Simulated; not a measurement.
Is this MgZn2Te3 structure a true minimum?

The cell was found from a structure generator's guess, not taken from experiment.

Method: DFT PBE, scalar-relativistic, plane waves, PAW. Settings: cutoff 420 eV, Γ-centred mesh 6×6×4 on the computed 6-atom cell, Gaussian smearing of 0.02 eV; no spin polarisation.

The cell below (6 atoms, space group P3m1 (No. 156)) is relaxed within its symmetry.

```xyz
6
Lattice="4.4395 0.0000 0.0000 -2.2198 3.8447 0.0000 0.0000 0.0000 10.9405" Properties=species:S:1:pos:R:3 pbc="T T T"
Mg    0.0000    2.5632    3.6609
Zn    0.0000    0.0000   10.8815
Zn    2.2198    1.2816    7.3535
Te    0.0000    0.0000    2.6199
Te    2.2198    1.2816   10.0276
Te    0.0000    2.5632    6.4837
```

For the test a repeat of it with 12 atoms (edges 4.44, 7.69, 10.94 Å) was strained at random (σ = 1.5 % a component), the atoms were moved at random (σ = 0.10 Å), and all was relaxed again on a coarse 4×2×2 mesh (in the run’s order of axes) with 0.10 eV smearing, with no symmetry imposed.

These runs have no spin–orbit coupling, which can matter for Te.

Question: What happens?

Answer: It returns, within 1 meV/atom of the unmoved cell on that mesh and with the same symmetry when read at 0.1 Å (Cm at 0.01 Å, so small strains and shifts remain). So it is stable against the distortions that fit this cell and that this random move excites. Modes that don't fit the cell aren't tested.

Wall times, where recorded: PBE single point (12 atoms), 51 s; PBE cell relaxation (2 runs, 6 to 12 atoms), 2.6 to 5.7 min each. They ran on one thread of Intel Xeon at 2.5 GHz (Skylake/Cascade Lake). The times give a sense of scale, and aren't a controlled comparison. The hosts were shared, so the times are rough. The program was a development build.
